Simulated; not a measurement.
All numbers below come from DFT PBE, scalar-relativistic, plane waves, PAW. Settings: cutoff 420 eV, Γ-centred meshes spaced at most about 0.3 Å⁻¹, and about 0.25 Å⁻¹ or finer for metals (2π included), Gaussian smearing. No spin polarisation.

Temperature and zero-point effects are left out.

Question: Order these relaxed structures of NbPdSe3 by energy, lowest first, with the energy over the lowest of them.
A.

```
Nb Pd Se
1.0
     3.87646    0.00000    0.00000
    -1.93823    3.35711    0.00000
     0.00000    0.00000   10.83830
Nb Pd Se
1 1 3
Cartesian
  0.0000 0.0000 0.0000
  0.0000 0.0000 5.4192
  0.0000 2.2381 1.5636
  0.0000 2.2381 9.2747
  1.9382 1.1190 5.4192
```

B.

```
Nb Pd Se
1.0
     5.51219    0.00000    0.00000
    -2.75610    4.77370    0.00000
     0.00000    0.00000    5.07521
Nb Pd Se
1 1 3
Direct
  0.00000 0.00000 0.50000
  0.00000 0.00000 0.00000
  0.50000 0.00000 0.50000
  0.00000 0.50000 0.50000
  0.50000 0.50000 0.50000
```

Answer: A (0 meV/atom), B (597 meV/atom). Forms: A P-6m2; B P6/mmm. Counting Se atoms around Nb and Pd (those within 1.25 times the shortest such distance or 1.15 times the sum of covalent radii, 1.27 where that leaves under three; the shortest distance is added where it exceeds 1.18 times the sum of covalent radii): A has Nb 6, Pd 3; B has Nb 6, Pd 12 from 3.7 Å. Both come from invented guesses. The lowest form computed isn't among them: it has space group P4mm (No. 99), 31.0 Å³/atom and lies 210 meV/atom below the best shown.

No dispersion correction is applied, so the spacing and binding between layers, chains or molecules are poorly described (P-6m2), and this can change margins and order among such cells. In P-6m2, P6/mmm an odd number of electrons in the primitive cell allows no gap without spin; a larger cell or a magnetic state could open one. A magnetic state wasn't ruled out in cells without spin, among them P-6m2, P6/mmm. Cells relaxed within their symmetry can be saddle points. Some types were kept out of the candidates beforehand, so the set may lack a known form.
